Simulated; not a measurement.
Computed with DFT PBE, scalar-relativistic, plane waves, PAW. All cells share a 420 eV cutoff and Γ-centred k meshes spaced at most about 0.3 Å⁻¹ (about 0.25 or finer for metals, 2π included). No spin polarisation.

Temperature and zero-point effects are left out.

Two forms of HfNb₂O₂ were relaxed alike.

A.

```cif
data_structure
_symmetry_space_group_name_H-M 'I4/mmm'
_symmetry_Int_Tables_number 139
_cell_length_a 4.2329
_cell_length_b 4.2329
_cell_length_c 9.2261
_cell_angle_alpha 90.000
_cell_angle_beta 90.000
_cell_angle_gamma 90.000
_cell_volume 165.31
loop_
_atom_site_label
_atom_site_type_symbol
_atom_site_symmetry_multiplicity
_atom_site_Wyckoff_symbol
_atom_site_fract_x
_atom_site_fract_y
_atom_site_fract_z
_atom_site_occupancy
Hf1 Hf 2 a 0.00000 0.00000 0.00000 1
Nb1 Nb 4 d 0.00000 0.50000 0.25000 1
O1 O 4 e 0.00000 0.00000 0.23693 1
```

B.

```cif
data_structure
_symmetry_space_group_name_H-M 'Cmmm'
_symmetry_Int_Tables_number 65
_cell_length_a 2.8772
_cell_length_b 20.6757
_cell_length_c 2.8720
_cell_angle_alpha 90.000
_cell_angle_beta 90.000
_cell_angle_gamma 90.000
_cell_volume 170.85
loop_
_atom_site_label
_atom_site_type_symbol
_atom_site_symmetry_multiplicity
_atom_site_Wyckoff_symbol
_atom_site_fract_x
_atom_site_fract_y
_atom_site_fract_z
_atom_site_occupancy
Hf1 Hf 2 a 0.00000 0.00000 0.00000 1
Nb1 Nb 4 i 0.50000 0.36989 0.00000 1
O1 O 4 j 0.50000 0.16399 0.50000 1
```

Problem. Which would you expect to be lower, and how large is the difference?

Solution. B is lower, by 15 meV/atom. A has space group I4/mmm (No. 139), 16.5 Å³/atom and no gap on its mesh; B has space group Cmmm (No. 65), 17.1 Å³/atom and no gap. Counting O atoms around Hf and Nb (those within 1.25 times the shortest such distance or 1.15 times the sum of covalent radii; the shortest distance is added where it is long for a bond), A has Hf 2, Nb 4 and B has Hf 8 from 4.0 Å, Nb 4. In A, around Hf lie 2 O at 2.19 Å and 8 Nb at 3.13 Å; around Nb lie 4 O at 2.12 Å, 4 Nb at 2.99 Å and 4 Hf at 3.13 Å; O has 4 Nb at 2.12 Å and 1 Hf at 2.19 Å. In B, Hf has 2 Nb at 2.69 Å and 4 Hf at 2.87–2.88 Å; around Nb lie 4 O at 2.15 Å, 1 Hf at 2.69 Å and 4 Nb at 2.87–2.88 Å; O is surrounded by 4 Nb at 2.15 Å. Both come from invented guesses. The lowest form computed isn't among them: it has space group P-3m1 (No. 164), 13.4 Å³/atom and lies 0.35 eV/atom below the best shown.

For metals, differences of a few meV/atom aren't resolved. Weakly bound directions are ill-defined at this level, which has no dispersion term (Cmmm), and this can change margins and order among such cells. These runs have no spin–orbit coupling, which can matter for Hf. A magnetic state wasn't ruled out in cells without spin, among them I4/mmm, Cmmm. Cells relaxed within their symmetry can be saddle points. Some types were kept out of the candidates beforehand, so the set may lack a known form.
